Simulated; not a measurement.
**Structures of CoBi$_{3}$: which is lowest?**

Plane-wave DFT with scalar-relativistic PAW potentials, cutoff 420 eV, Γ-centred meshes chosen by cell and gap, Gaussian smearing with energies taken to zero width. Every cell was relaxed (cell and atoms) in a run of its own, within the symmetry of its start. Functional: PBE.

Relaxed structures (starts from databases or built by putting these elements on another compound's sites):
A. Fm-3m, 4 atoms in the computed cell, a = 7.509 Å; sites (symmetry × multiplicity) Co m-3m × 4, Bi -43m × 8 + m-3m × 4; start: built
B. Pm-3m, 4 atoms in the computed cell, a = 4.749 Å; sites (symmetry × multiplicity) Co m-3m × 1, Bi 4/mm.m × 3; start: built

Question: Rank them by energy. Could pressure change the order?

Answer:
| structure | group | E − E(lowest) (meV/atom) | V (Å³/atom) | gap on mesh (eV) |
| --- | --- | --- | --- | --- |
| B | Pm-3m | 0.0 | 26.78 | 0.00 |
| A | Fm-3m | 10.7 | 26.46 | 0.00 |

B is lowest, 11 meV/atom under A. The two lowest differ in volume by under 3 %, too little for a first-order estimate of what pressure does to that pair (other pairs aren't weighed here); with rigid cells even 3 % in favour of the higher one would need about 2 GPa. Other structures may lie lower than all of these, and vibrations aren't counted.

Spin-orbit coupling is left out, which matters for the bands of heavy elements. For Tl, Pb and Bi spin-orbit coupling shifts energies too. Magnetic cells started from one order each; another order can shift an energy by tens of meV per atom.

Cost: of two timed runs behind this (PBE cell relaxation; inputs of 4 atoms), the shorter took 92 s of wall time and the longer 2.6 min, on one thread of Arm Neoverse V1 or Intel Xeon Platinum 8375C (Ice Lake). Launch command: `dft run input.yaml --threads 1 --pin off --max-ram 2560MiB --backend cpu --events-out ev --progress --plain --runs-dir out`. The hosts were shared, and the program was a development build.
